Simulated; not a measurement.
The calculation used DFT PBE, scalar-relativistic, plane waves, PAW. Settings: cutoff 420 eV, Γ-centred meshes spaced at most about 0.3 Å⁻¹, and about 0.25 Å⁻¹ or finer for metals (2π included), Gaussian smearing. No spin polarisation.

All energies are static (0 K, no zero-point motion).

Compare these two cells of ScGe4, each relaxed at this level.

A.

```
CELL_PARAMETERS angstrom
-4.14462 4.14462 3.21276
4.14462 -4.14462 3.21276
4.14462 4.14462 -3.21276
ATOMIC_POSITIONS crystal
Sc 0.00000 0.00000 0.00000
Sc 0.50000 0.50000 0.00000
Ge 0.54320 0.04320 0.19851
Ge 0.84469 0.34469 0.80149
Ge 0.04320 0.84469 0.50000
Ge 0.34469 0.54320 0.50000
Ge 0.65531 0.45680 0.50000
Ge 0.95680 0.15531 0.50000
Ge 0.15531 0.65531 0.19851
Ge 0.45680 0.95680 0.80149
```

B.

```
CELL_PARAMETERS angstrom
6.01006 0.00000 0.00000
0.00000 6.01006 0.00000
0.00000 0.00000 2.91107
ATOMIC_POSITIONS crystal
Sc 0.00000 0.00000 0.50000
Ge 0.28725 0.71275 0.00000
Ge 0.71275 0.71275 0.00000
Ge 0.28725 0.28725 0.00000
Ge 0.71275 0.28725 0.00000
```

Question: Which would you expect to be lower, and how large is the difference?

Answer: B is lower, by 0.30 eV/atom. A has space group I4/mcm (No. 140), 22.1 Å³/atom and no gap on its mesh; B has space group P4/mmm (No. 123), 21.0 Å³/atom and no gap. Counting Ge atoms around Sc (those within 1.25 times the shortest such distance or 1.15 times the sum of covalent radii; a plus sign parts nearer from farther groups), A has Sc 8+8 and B has Sc 8. A holds Ge–Ge bonds in all directions (shortest 2.44 Å); B holds Ge–Ge units of three or more atoms (shortest 2.56 Å). The denser one is the lower, and pressure would at first widen the difference. Both come from invented guesses.

Cells relaxed within their symmetry can be saddle points.
